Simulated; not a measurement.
Computed with DFT PBE, scalar-relativistic, plane waves, PAW. Settings: cutoff 420 eV, Γ-centred meshes spaced at most about 0.3 Å⁻¹, and about 0.25 Å⁻¹ or finer for metals (2π included), Gaussian smearing. No spin polarisation.

These are static total energies at zero pressure.

Two relaxed structures of Zr₄ScCu:

A. Space group P2_1/m (No. 11), monoclinic, a = 5.605 Å, b = 3.256 Å, c = 14.381 Å, β = 90.1°. Zr on its first site has 9 Zr at 2.97–3.40 Å and 3 Sc at 3.27–3.36 Å; Zr on its second site is surrounded by 9 Zr at 3.05–3.40 Å and 3 Sc at 3.20–3.21 Å; around Zr on its third site lie 3 Cu at 2.80–2.87 Å and 9 Zr at 3.23–3.36 Å; Sc is surrounded by 6 Sc at 3.20–3.29 Å and 6 Zr at 3.20–3.36 Å; Cu is surrounded by 2 Cu at 2.56 Å and 6 Zr at 2.73–2.87 Å; 1 more site not described.

B. Space group P-3m1 (No. 164), trigonal, a = 3.226 Å, c = 14.593 Å. Zr on its first site has 9 Zr at 3.12–3.23 Å and 3 Sc at 3.26 Å; Zr on its second site is surrounded by 3 Cu at 2.82 Å and 9 Zr at 3.12–3.23 Å; Sc has 6 Sc at 3.23 Å and 6 Zr at 3.26 Å; Cu is surrounded by 6 Zr at 2.82 Å and 6 Cu at 3.23 Å.

Question: Which is lower in energy, and by how much?

Answer: A is lower, by 24 meV/atom. A has space group P2_1/m (No. 11), 21.9 Å³/atom and no gap on its mesh; B has space group P-3m1 (No. 164), 21.9 Å³/atom and no gap. Counting all near atoms (those within 1.25 times the shortest distance at each site; a plus sign parts nearer from farther groups; a slash parts the counts of unlike sites), A has Zr 12/3+9, Sc 12, Cu 8 and B has Zr 12/3+9, Sc 12, Cu 6+6. Even the lower one lies +0.04 eV/atom against the reference forms of the elements (uncorrected), so neither is stable at this level. Origin: A, invented, then shaken at random and relaxed again; B, invented.

For metals, differences of a few meV/atom aren't resolved. Cells relaxed within their symmetry can be saddle points.
